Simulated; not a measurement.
The elements of this relaxed trial crystal are hidden behind letters.

```
lattice vectors (Å)
   3.3730   -5.8415    0.0000
   3.3730    5.8415    0.0000
  -2.2484    0.0000    6.3606
fractional positions
X 0.4169 0.5836 0.0000
X 0.7497 0.2498 0.0000
X 0.5836 0.4169 0.5000
X 0.2498 0.7497 0.5000
Z 0.0833 0.9168 0.0001
Z 0.9168 0.0833 0.5001
Q 0.7076 0.5409 0.8746
Q 0.0419 0.2092 0.8756
Q 0.3754 0.8749 0.8746
Q 0.5409 0.7076 0.3746
Q 0.2092 0.0419 0.3756
Q 0.8749 0.3754 0.3746
```

These are results of DFT PBE, scalar-relativistic, plane waves, PAW, not measurements. Plane waves to 420 eV, a 6×6×4 mesh through Γ for the 12-atom cell and 0.02 eV Gaussian smearing; no spin polarisation.

```
Space group                               : Cc (No. 9)
Conventional cell                         : a = 6.746 Å, b = 11.683 Å, c = 6.746 Å, β = 109.5°
Volume per atom                           : 20.89 Å³
Density                                   : 2.87 g/cm³
Energy over the elements                  : −0.564 eV/atom
Gap on the 6×6×4 mesh of the 12-atom cell : 1.66 eV
```

Energies are uncorrected and count from the elements' standard states at the same level.

Task: X is a p-block element of period 3, Z is a p-block element of period 4 and Q is a p-block element of period 3. Which elements are they?

Result: X = Al, Z = Ga, Q = P, so the formula is Al2GaP3. Density times volume gives a mean mass of 2.87 × 20.89/1.6605 = 36.1 u per atom, and this set has 36.1 u. Al on its first site is surrounded by 4 P at 2.38 Å; Ga has 4 P at 2.39 Å; around P on its first site lie 3 Al at 2.38 Å and 1 Ga at 2.39 Å; 3 more sites not described. Other sets within the hints have nearly the same mass, so mass alone doesn't settle it; this one was computed.

Kohn–Sham gaps at this level usually fall short of measured ones. A structure relaxed within its symmetry needn't be a true minimum.

Run times: of two of the runs behind this (PBE cell relaxation; inputs of 12 atoms), the shorter took 15 s of wall time and the longer 74 s, on 1 to 4 threads of AMD EPYC 9R45 (Zen 5) or Intel Xeon at 2.3 GHz. Launch command of the longer: `dft run input.yaml --threads 4 --pin off --max-ram 9216MiB --backend cpu --events-out ev --progress --plain --runs-dir out`. The hosts were shared, and the program was a development build.
